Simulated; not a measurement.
**ZrS2: how the settings move a single-point run**

Question: which choices in the input matter for ZrS2? The cell is built on a prototype (fluorite) and needn't be the phase found in nature.

Method: reference: DFT, r2SCAN, plane waves, PAW.

4 further runs of the same task are left out: 2 for a known fault of the program, 2 that didn't finish.

### Step 1. The structure to begin with

It takes space group Fm-3m (No. 225, cubic). Conventional cell: a = 6.257 Å, b = 6.257 Å, c = 6.257 Å, α = 90.00°, β = 90.00°, γ = 90.00°. Around Zr (site symmetry m-3m) lie 8 S at 2.71 Å. S (site symmetry -43m) is surrounded by 4 Zr at 2.71 Å.

Structure file:

```cif
data_structure
_symmetry_space_group_name_H-M 'Fm-3m'
_symmetry_Int_Tables_number 225
_cell_length_a 6.2567
_cell_length_b 6.2567
_cell_length_c 6.2567
_cell_angle_alpha 90.000
_cell_angle_beta 90.000
_cell_angle_gamma 90.000
_cell_volume 244.93
loop_
_atom_site_label
_atom_site_type_symbol
_atom_site_symmetry_multiplicity
_atom_site_Wyckoff_symbol
_atom_site_fract_x
_atom_site_fract_y
_atom_site_fract_z
_atom_site_occupancy
Zr1 Zr 4 a 0.00000 0.00000 0.00000 1
S1 S 8 c 0.25000 0.75000 0.75000 1
```

### Step 2. Reference

Contents of input.yaml:

```yaml
crystal:
  lattice:
    - [0.0, 3.1283643895, 3.1283643895]
    - [3.1283643895, 0.0, 3.1283643895]
    - [3.1283643895, 3.1283643895, 0.0]
  atoms:
    - { symbol: Zr, position: [0.0, 0.0, 0.0] }
    - { symbol: S, position: [0.25, 0.25, 0.25] }
    - { symbol: S, position: [0.75, 0.75, 0.75] }
kpoints:
  mp_grid: { grid: [6, 6, 6] }
hamiltonian:
  xc: r2scan
scf:
  occupations: { method: fermi_dirac, width: 0.02 }
  n_extra_bands: 4
output:
  forces: true
  stress: true
  eigenvalues: true
```

On the command line:

```console
$ dft run input.yaml --threads 4 --pin off --max-ram 3686MiB --backend cpu --events-out ev --progress --plain --runs-dir out
```

The log of the run (excerpt; [...] marks lines left out):

```text
Warning: RAYON_NUM_THREADS=4 ignored (pool sized by the plan → 4); use --threads N
scf.n_extra_bands = 4 over 12 filled bands (N_el = 24.0): the run solves 16 bands
[...]
Pseudopotentials: kind: paw
Pseudopotential: Zr, paw, valence charge 12, recommended cutoff 500 eV (meta_gga), Zr.paw
Pseudopotential: S, paw, valence charge 6, recommended cutoff 500 eV (meta_gga), S.paw
Functional definition: r2SCAN
[...]
Crystal: 3 atoms, lattice volume = 61.233 Å³
Basis set: ecut = 500 eV, 1471 PW (Γ), exchange–correlation on 144×144×144 points (64 copies of the dense FFT grid, shifted against one another)
Bands: 16, of which v1, the nominal top of the filled ones, is band 12 counted from 1 (11 counted from 0)
Symmetry: 48 space group operations
Space group: Fm-3m (ITA 225), of the structure as read, at distance tolerance 3.9e-5 Å
k-points: 16 of 216
[...]
SCF iter   1: F=—  HF=-6011.136318 eV  |F-HF|=—  |Δ(HF+E_count)|=         —  Δρ=1.10e-2  dr2=1.48e-1  dr2_τ=2.94e-2  ethr=1.77e-3  ⟨swp⟩=6.0  Hψ=1478  notcnv=0
[...]
SCF iter   7: F=-6011.167249 eV  HF=-6011.167249 eV  |F-HF|=7.54e-10  |Δ(HF+E_count)|=   1.05e-7  Δρ=1.79e-6  dr2=1.00e-9  dr2_τ=3.75e-10  ethr=4.17e-10  ⟨swp⟩=5.9  Hψ=1224  notcnv=0
[...]
SCF converged after 7 iterations
Free energy (F): -6011.167249 eV
[...]
E sigma→0 (E₀):  -6011.167177 eV
Entropy (-TS):   -0.000145 eV (-0.048 meV/atom)
Fermi energy:    10.024478 eV
[...]
--- Forces (eV/Å), atoms counted from 1 ---
  atom   1  Zr    -0.00000000     0.00000000     0.00000000
  atom   2  S      0.00000000     0.00000000     0.00000000
  atom   3  S     -0.00000000    -0.00000000     0.00000000
[...]
--- Stress (GPa, compression-positive) ---
       -0.001313      -0.000000      -0.000000
        0.000000      -0.001313       0.000000
       -0.000000       0.000000      -0.001313
  P = ⅓ Tr σ = -0.0013 GPa (-0.013 kbar)
--- Band table (eV; the first three rows and the last of 16) ---
  k-point 0: bands = ["-42.3068", "-19.5375", "-19.5375", "-19.5375", "-5.2117", "-1.8287", "4.2748", "4.2748", "4.2748", "8.8447", "8.8447", "8.8447", "10.0860", "10.0860", "14.7505", "14.7505"]
[...]
```

Wall time 1.4 s (4 threads of an Arm CPU, shared host); peak memory 0.53 GiB.

### Step 3. Changed: ecutwfc 200

Changes to input.yaml since step 2:

```diff
@@ -20 +20,3 @@
   eigenvalues: true
+basis:
+  ecutwfc: 200
```

On the command line:

```console
$ dft run input.yaml --threads 4 --pin off --max-ram 3686MiB --backend cpu --events-out ev --progress --plain --runs-dir out
```

The log of the run (excerpt; [...] marks lines left out):

```text
Warning: basis.ecutwfc = 200 eV is below the records' recommended 500 eV, and the density's cutoff is lower with it unless basis.ecutrho_ratio is high enough to keep the records' density cutoff: compare with a run at a higher cutoff
Warning: RAYON_NUM_THREADS=4 ignored (pool sized by the plan → 4); use --threads N
scf.n_extra_bands = 4 over 12 filled bands (N_el = 24.0): the run solves 16 bands
[...]
Pseudopotentials: kind: paw
Pseudopotential: Zr, paw, valence charge 12, recommended cutoff 500 eV (meta_gga), Zr.paw
Pseudopotential: S, paw, valence charge 6, recommended cutoff 500 eV (meta_gga), S.paw
Functional definition: r2SCAN
[...]
Crystal: 3 atoms, lattice volume = 61.233 Å³
Basis set: ecut = 200 eV, 411 PW (Γ), exchange–correlation on 96×96×96 points (64 copies of the dense FFT grid, shifted against one another)
Bands: 16, of which v1, the nominal top of the filled ones, is band 12 counted from 1 (11 counted from 0)
Symmetry: 48 space group operations
[...]
SCF iter   1: F=—  HF=-6009.170767 eV  |F-HF|=—  |Δ(HF+E_count)|=         —  Δρ=2.61e-2  dr2=3.90e-1  dr2_τ=1.19e-1  ethr=1.77e-3  ⟨swp⟩=5.9  Hψ=1314  notcnv=0
[...]
SCF iter   7: F=-6009.160091 eV  HF=-6009.160091 eV  |F-HF|=1.52e-9  |Δ(HF+E_count)|=   1.62e-7  Δρ=2.78e-6  dr2=3.00e-9  dr2_τ=6.10e-10  ethr=4.17e-10  ⟨swp⟩=5.0  Hψ=1092  notcnv=0
[...]
SCF converged after 7 iterations
Free energy (F): -6009.160091 eV
[...]
E sigma→0 (E₀):  -6009.159872 eV
Entropy (-TS):   -0.000440 eV (-0.147 meV/atom)
Fermi energy:    10.016323 eV
[...]
--- Forces (eV/Å), atoms counted from 1 ---
  atom   1  Zr    -0.00000000    -0.00000000     0.00000000
  atom   2  S      0.00000000     0.00000000     0.00000000
  atom   3  S      0.00000000    -0.00000000    -0.00000000
[...]
--- Stress (GPa, compression-positive) ---
        1.724261       0.000000       0.000000
       -0.000000       1.724261      -0.000000
       -0.000000       0.000000       1.724261
  P = ⅓ Tr σ = 1.7243 GPa (17.243 kbar)
--- Band table (eV; the first three rows and the last of 16) ---
  k-point 0: bands = ["-42.7068", "-19.8055", "-19.8055", "-19.8055", "-5.1535", "-1.7149", "4.2712", "4.2712", "4.2712", "8.8793", "8.8793", "8.8793", "10.0403", "10.0403", "14.7854", "14.7854"]
[...]
```

Wall time 0.62 s (4 threads of an Arm CPU, shared host); peak memory 0.34 GiB.

Changing the cutoff moves the energy by +669.1 meV/atom, and the pressure goes from 0.0 to 1.7 GPa and the gap on the mesh goes from 0.13 to 0.06 eV. The lower cutoff gives the higher energy: the smaller basis describes the state less well. The log warns that the cutoff is under what these potentials recommend, so the shift is basis error. Cost: 0.62 s against 1.4 s.

### Step 4. Changing settings: occupations.method gaussian, occupations.width 0.05

Changes to input.yaml since step 2:

```diff
@@ -14,3 +14,3 @@
 scf:
-  occupations: { method: fermi_dirac, width: 0.02 }
+  occupations: { method: gaussian, width: 0.05 }
   n_extra_bands: 4
```

On the command line:

```console
$ dft run input.yaml --threads 4 --pin off --max-ram 3686MiB --backend cpu --events-out ev --progress --plain --runs-dir out
```

The log of the run (excerpt; [...] marks lines left out):

```text
Warning: RAYON_NUM_THREADS=4 ignored (pool sized by the plan → 4); use --threads N
scf.n_extra_bands = 4 over 12 filled bands (N_el = 24.0): the run solves 16 bands
[...]
Pseudopotentials: kind: paw
Pseudopotential: Zr, paw, valence charge 12, recommended cutoff 500 eV (meta_gga), Zr.paw
Pseudopotential: S, paw, valence charge 6, recommended cutoff 500 eV (meta_gga), S.paw
Functional definition: r2SCAN
[...]
Crystal: 3 atoms, lattice volume = 61.233 Å³
Basis set: ecut = 500 eV, 1471 PW (Γ), exchange–correlation on 144×144×144 points (64 copies of the dense FFT grid, shifted against one another)
Bands: 16, of which v1, the nominal top of the filled ones, is band 12 counted from 1 (11 counted from 0)
Symmetry: 48 space group operations
Space group: Fm-3m (ITA 225), of the structure as read, at distance tolerance 3.9e-5 Å
k-points: 16 of 216
[...]
SCF iter   7: F=-6011.167235 eV  HF=-6011.167235 eV  |F-HF|=1.18e-9  |Δ(HF+E_count)|=   1.38e-7  Δρ=2.06e-6  dr2=1.09e-9  dr2_τ=4.25e-10  ethr=4.17e-10  ⟨swp⟩=5.9  Hψ=1211  notcnv=0
[...]
SCF converged after 7 iterations
Free energy (F): -6011.167235 eV
[...]
E sigma→0 (E₀):  -6011.167178 eV
Entropy (-TS):   -0.000115 eV (-0.038 meV/atom)
Fermi energy:    10.023674 eV
[...]
--- Forces (eV/Å), atoms counted from 1 ---
  atom   1  Zr    -0.00000000     0.00000000     0.00000000
  atom   2  S      0.00000000     0.00000000     0.00000000
  atom   3  S      0.00000000    -0.00000000    -0.00000000
[...]
--- Stress (GPa, compression-positive) ---
       -0.000558       0.000000       0.000000
       -0.000000      -0.000558      -0.000000
        0.000000       0.000000      -0.000558
  P = ⅓ Tr σ = -0.0006 GPa (-0.006 kbar)
--- Band table (eV; the first three rows and the last of 16) ---
  k-point 0: bands = ["-42.3070", "-19.5376", "-19.5376", "-19.5376", "-5.2116", "-1.8286", "4.2749", "4.2749", "4.2749", "8.8448", "8.8448", "8.8448", "10.0860", "10.0860", "14.7505", "14.7505"]
[...]
```

Run time: 1.3 s. Hardware: 4 threads of an Arm CPU, shared host; peak memory 0.53 GiB.

Changing the smearing hardly moves the energy: 0.0 meV/atom.

### Step 5. Changing settings: dispersion d4

Changes to input.yaml since step 2:

```diff
@@ -13,2 +13,3 @@
   xc: r2scan
+  dispersion: d4
 scf:
```

On the command line:

```console
$ dft run input.yaml --threads 4 --pin off --max-ram 3686MiB --backend cpu --events-out ev --progress --plain --runs-dir out
```

The log of the run (excerpt; [...] marks lines left out):

```text
Warning: RAYON_NUM_THREADS=4 ignored (pool sized by the plan → 4); use --threads N
scf.n_extra_bands = 4 over 12 filled bands (N_el = 24.0): the run solves 16 bands
[...]
Pseudopotentials: kind: paw
Pseudopotential: Zr, paw, valence charge 12, recommended cutoff 500 eV (meta_gga), Zr.paw
Pseudopotential: S, paw, valence charge 6, recommended cutoff 500 eV (meta_gga), S.paw
Functional definition: r2SCAN
[...]
Crystal: 3 atoms, lattice volume = 61.233 Å³
Basis set: ecut = 500 eV, 1471 PW (Γ), exchange–correlation on 144×144×144 points (64 copies of the dense FFT grid, shifted against one another)
Bands: 16, of which v1, the nominal top of the filled ones, is band 12 counted from 1 (11 counted from 0)
Symmetry: 48 space group operations
Space group: Fm-3m (ITA 225), of the structure as read, at distance tolerance 3.9e-5 Å
k-points: 16 of 216
[...]
SCF iter   7: F=-6011.506277 eV  HF=-6011.506277 eV  |F-HF|=7.54e-10  |Δ(HF+E_count)|=   1.05e-7  Δρ=1.79e-6  dr2=1.00e-9  dr2_τ=3.75e-10  ethr=4.17e-10  ⟨swp⟩=5.9  Hψ=1224  notcnv=0
[...]
SCF converged after 7 iterations
Free energy (F): -6011.506277 eV
[...]
E sigma→0 (E₀):  -6011.506205 eV
Entropy (-TS):   -0.000145 eV (-0.048 meV/atom)
Fermi energy:    10.024478 eV
[...]
--- Forces (eV/Å), atoms counted from 1 ---
  atom   1  Zr    -0.00000000     0.00000000     0.00000000
  atom   2  S      0.00000000     0.00000000     0.00000000
  atom   3  S     -0.00000000    -0.00000000     0.00000000
[...]
--- Stress (GPa, compression-positive) ---
       -0.845532      -0.000000      -0.000000
       -0.000000      -0.845532       0.000000
       -0.000000       0.000000      -0.845532
  P = ⅓ Tr σ = -0.8455 GPa (-8.455 kbar)
--- Band table (eV; the first three rows and the last of 16) ---
  k-point 0: bands = ["-42.3068", "-19.5375", "-19.5375", "-19.5375", "-5.2117", "-1.8287", "4.2748", "4.2748", "4.2748", "8.8447", "8.8447", "8.8447", "10.0860", "10.0860", "14.7505", "14.7505"]
[...]
```

Run time: 1.4 s. Hardware: 4 threads of an Arm CPU, shared host; peak memory 0.53 GiB.

The energy moves by -113.0 meV/atom, nearly all of it the dispersion term itself (-113.0 meV/atom); that offset belongs to the model and is no gain or loss of stability; the pressure goes from 0.0 to -0.8 GPa.

### Step 6. Changed: occupations.method tetrahedron, width left out

Changes to input.yaml since step 2:

```diff
@@ -14,3 +14,3 @@
 scf:
-  occupations: { method: fermi_dirac, width: 0.02 }
+  occupations: { method: tetrahedron }
   n_extra_bands: 4
```

On the command line:

```console
$ dft run input.yaml --threads 4 --pin off --max-ram 3686MiB --backend cpu --events-out ev --progress --plain --runs-dir out
```

The log of the run (excerpt; [...] marks lines left out):

```text
Warning: output.forces, output.stress, relax.cell or npt_langevin: where a Kohn–Sham band that disperses or a degenerate level is filled in part under the method tetrahedron, the forces or the stress that this run publishes need not agree with its energy (scf.occupations.method in the [...]
Warning: RAYON_NUM_THREADS=4 ignored (pool sized by the plan → 4); use --threads N
scf.n_extra_bands = 4 over 12 filled bands (N_el = 24.0): the run solves 16 bands
[...]
Pseudopotentials: kind: paw
Pseudopotential: Zr, paw, valence charge 12, recommended cutoff 500 eV (meta_gga), Zr.paw
Pseudopotential: S, paw, valence charge 6, recommended cutoff 500 eV (meta_gga), S.paw
Functional definition: r2SCAN
[...]
Crystal: 3 atoms, lattice volume = 61.233 Å³
Basis set: ecut = 500 eV, 1471 PW (Γ), exchange–correlation on 144×144×144 points (64 copies of the dense FFT grid, shifted against one another)
Bands: 16, of which v1, the nominal top of the filled ones, is band 12 counted from 1 (11 counted from 0)
Symmetry: 48 space group operations
[...]
SCF iter   7: F=-6011.167215 eV  HF=-6011.167215 eV  |F-HF|=7.13e-8  |Δ(HF+E_count)|=   5.01e-7  Δρ=1.26e-5  dr2=7.40e-8  dr2_τ=3.20e-9  ethr=4.17e-10  ⟨swp⟩=3.0  Hψ=1093  notcnv=0
[...]
SCF converged after 7 iterations
Stability not checked: this state was not tested for a lower state beside it, because cold or Methfessel-Paxton smearing, or corrected tetrahedra, fill the levels in a way that the test cannot read (fill_not_monotonic; see scf.lower_state_search)
Free energy (F): -6011.167215 eV
[...]
E sigma→0 (E₀):  -6011.167215 eV
Fermi energy:    9.955402 eV
[...]
--- Forces (eV/Å), atoms counted from 1 ---
  atom   1  Zr    -0.00000000     0.00000000    -0.00000000
  atom   2  S      0.00000000     0.00000000    -0.00000000
  atom   3  S      0.00000000     0.00000000     0.00000000
[...]
--- Stress (GPa, compression-positive) ---
        0.004957       0.000000       0.000000
       -0.000000       0.004957      -0.000000
        0.000000      -0.000000       0.004957
  P = ⅓ Tr σ = 0.0050 GPa (0.050 kbar)
--- Band table (eV; the first three rows and the last of 16) ---
  k-point 0: bands = ["-42.3076", "-19.5382", "-19.5382", "-19.5382", "-5.2113", "-1.8282", "4.2750", "4.2750", "4.2750", "8.8451", "8.8451", "8.8451", "10.0858", "10.0858", "14.7502", "14.7502"]
[...]
```

It took 1.4 s on 4 threads of an Arm CPU, shared host; peak memory 0.53 GiB.

Changing the smearing leaves the energy as it was (0.0 meV/atom).

### Step 7. Changed: occupations.method gaussian, occupations.width 0.2

Changes to input.yaml since step 2:

```diff
@@ -14,3 +14,3 @@
 scf:
-  occupations: { method: fermi_dirac, width: 0.02 }
+  occupations: { method: gaussian, width: 0.2 }
   n_extra_bands: 4
```

On the command line:

```console
$ dft run input.yaml --threads 4 --pin off --max-ram 3686MiB --backend cpu --events-out ev --progress --plain --runs-dir out
```

The log of the run (excerpt; [...] marks lines left out):

```text
Warning: RAYON_NUM_THREADS=4 ignored (pool sized by the plan → 4); use --threads N
scf.n_extra_bands = 4 over 12 filled bands (N_el = 24.0): the run solves 16 bands
[...]
Pseudopotentials: kind: paw
Pseudopotential: Zr, paw, valence charge 12, recommended cutoff 500 eV (meta_gga), Zr.paw
Pseudopotential: S, paw, valence charge 6, recommended cutoff 500 eV (meta_gga), S.paw
Functional definition: r2SCAN
[...]
Crystal: 3 atoms, lattice volume = 61.233 Å³
Basis set: ecut = 500 eV, 1471 PW (Γ), exchange–correlation on 144×144×144 points (64 copies of the dense FFT grid, shifted against one another)
Bands: 16, of which v1, the nominal top of the filled ones, is band 12 counted from 1 (11 counted from 0)
Symmetry: 48 space group operations
Space group: Fm-3m (ITA 225), of the structure as read, at distance tolerance 3.9e-5 Å
k-points: 16 of 216
[...]
SCF iter   7: F=-6011.169017 eV  HF=-6011.169017 eV  |F-HF|=1.26e-10  |Δ(HF+E_count)|=   6.52e-8  Δρ=1.46e-6  dr2=1.13e-9  dr2_τ=4.69e-11  ethr=1.11e-10  ⟨swp⟩=2.0  Hψ=952  notcnv=0
[...]
SCF converged after 7 iterations
Free energy (F): -6011.169017 eV
[...]
E sigma→0 (E₀):  -6011.166831 eV
Entropy (-TS):   -0.004372 eV (-1.457 meV/atom)
Fermi energy:    10.021895 eV
[...]
--- Forces (eV/Å), atoms counted from 1 ---
  atom   1  Zr    -0.00000000     0.00000000     0.00000000
  atom   2  S     -0.00000000     0.00000000    -0.00000000
  atom   3  S     -0.00000000     0.00000000     0.00000000
[...]
--- Stress (GPa, compression-positive) ---
       -0.062037       0.000000       0.000000
        0.000000      -0.062037      -0.000000
       -0.000000       0.000000      -0.062037
  P = ⅓ Tr σ = -0.0620 GPa (-0.620 kbar)
--- Band table (eV; the first three rows and the last of 16) ---
  k-point 0: bands = ["-42.2969", "-19.5285", "-19.5285", "-19.5285", "-5.2165", "-1.8348", "4.2729", "4.2729", "4.2729", "8.8402", "8.8402", "8.8402", "10.0887", "10.0887", "14.7550", "14.7550"]
[...]
```

It took 1.5 s on 4 threads of an Arm CPU, shared host; peak memory 0.53 GiB.

Changing the smearing leaves the energy as it was (+0.1 meV/atom).

### Step 8. Changed: occupations.method methfessel_paxton, occupations.width 0.05

Changes to input.yaml since step 2:

```diff
@@ -14,3 +14,3 @@
 scf:
-  occupations: { method: fermi_dirac, width: 0.02 }
+  occupations: { method: methfessel_paxton, width: 0.05 }
   n_extra_bands: 4
```

On the command line:

```console
$ dft run input.yaml --threads 4 --pin off --max-ram 3686MiB --backend cpu --events-out ev --progress --plain --runs-dir out
```

The log of the run (excerpt; [...] marks lines left out):

```text
Warning: RAYON_NUM_THREADS=4 ignored (pool sized by the plan → 4); use --threads N
scf.n_extra_bands = 4 over 12 filled bands (N_el = 24.0): the run solves 16 bands
[...]
Pseudopotentials: kind: paw
Pseudopotential: Zr, paw, valence charge 12, recommended cutoff 500 eV (meta_gga), Zr.paw
Pseudopotential: S, paw, valence charge 6, recommended cutoff 500 eV (meta_gga), S.paw
Functional definition: r2SCAN
[...]
Crystal: 3 atoms, lattice volume = 61.233 Å³
Basis set: ecut = 500 eV, 1471 PW (Γ), exchange–correlation on 144×144×144 points (64 copies of the dense FFT grid, shifted against one another)
Bands: 16, of which v1, the nominal top of the filled ones, is band 12 counted from 1 (11 counted from 0)
Symmetry: 48 space group operations
Space group: Fm-3m (ITA 225), of the structure as read, at distance tolerance 3.9e-5 Å
k-points: 16 of 216
[...]
Free energy (F): -6011.167170 eV
[...]
E sigma→0 (E₀):  -6011.167192 eV
Entropy (-TS):   0.000090 eV (0.030 meV/atom)
Fermi energy:    10.000854 eV
Step filling:    the computed levels leave a gap of 0.1301 eV = 2.6 smearing widths at the electron count; against every level under it full and every level over it empty, smearing changes F+E_penalty+E_count by +0.045 meV and its σ→0 estimate by +0.023 meV
[...]
--- Forces (eV/Å), atoms counted from 1 ---
  atom   1  Zr    -0.00000000     0.00000000    -0.00000000
  atom   2  S     -0.00000000    -0.00000000    -0.00000000
  atom   3  S      0.00000000     0.00000000     0.00000000
[...]
--- Stress (GPa, compression-positive) ---
        0.006846      -0.000000       0.000000
        0.000000       0.006846      -0.000000
        0.000000      -0.000000       0.006846
  P = ⅓ Tr σ = 0.0068 GPa (0.068 kbar)
--- Band table (eV; the first three rows and the last of 16) ---
  k-point 0: bands = ["-42.3081", "-19.5387", "-19.5387", "-19.5387", "-5.2111", "-1.8280", "4.2751", "4.2751", "4.2751", "8.8453", "8.8453", "8.8453", "10.0856", "10.0856", "14.7499", "14.7499"]
[...]
```

It took 1.4 s on 4 threads of an Arm CPU, shared host; peak memory 0.53 GiB.

Changing the smearing leaves the energy as it was (0.0 meV/atom).

### Step 9. Comparison

| run | ending | energy change | pressure (GPa) | gap (eV) | force (eV/Å) | cycles | time |
| --- | --- | --- | --- | --- | --- | --- | --- |
| reference | converged | 0 | 0.0 | 0.13 | 0.00 | 7 | 1.4 s |
| 1: ecutwfc 200 | converged | +669.1 meV/atom | 1.7 | 0.06 | 0.00 | 7 | 0.62 s |
| 2: occupations.method gaussian, occupations.width 0.05 | converged | 0.0 meV/atom (σ→0) | 0.0 | 0.13 | 0.00 | 7 | 1.3 s |
| 3: dispersion d4 | converged | -113.0 meV/atom (offset of the dispersion model) | -0.8 | 0.13 | 0.00 | 7 | 1.4 s |
| 4: occupations.method tetrahedron, width left out | converged | 0.0 meV/atom (σ→0) | 0.0 | 0.13 | 0.00 | 7 | 1.4 s |
| 5: occupations.method gaussian, occupations.width 0.2 | converged | +0.1 meV/atom (σ→0) | -0.1 | 0.14 | 0.00 | 7 | 1.5 s |
| 6: occupations.method methfessel_paxton, occupations.width 0.05 | converged | 0.0 meV/atom (σ→0) | 0.0 | 0.13 | 0.00 | 7 | 1.4 s |

Residual by cycle in the longest SCF loop of each run; runs are numbered as in the table. The quantity is the density residual dr2, in eV.

| cycle | reference | run 1 | run 2 | run 3 | run 4 | run 5 | run 6 |
| --- | --- | --- | --- | --- | --- | --- | --- |
| 1 | 0.148 | 0.39 | 0.148 | 0.148 | 0.148 | 0.145 | 0.148 |
| 2 | 0.0645 | 0.152 | 0.0643 | 0.0645 | 0.0534 | 0.064 | 0.0652 |
| 3 | 0.00331 | 0.0138 | 0.00328 | 0.00331 | 0.00256 | 0.00284 | 0.00351 |
| 4 | 2.6e-4 | 7.4e-4 | 2.5e-4 | 2.6e-4 | 5.6e-4 | 2.0e-4 | 2.4e-4 |
| 5 | 2.4e-5 | 2.9e-5 | 2.5e-5 | 2.4e-5 | 3.4e-5 | 8.7e-6 | 3.4e-5 |
| 6 | 1.6e-7 | 7.9e-7 | 1.0e-7 | 1.6e-7 | 1.4e-6 | 2.7e-8 | 3.9e-7 |
| 7 | 1.0e-9 | 3.0e-9 | 1.1e-9 | 1.0e-9 | 7.4e-8 | 1.1e-9 | 9.0e-10 |

Run 1 ran under the cutoff that the potentials recommend, as the log warns, so basis error is mixed into its values, and swamps them where the cutoff is far short.
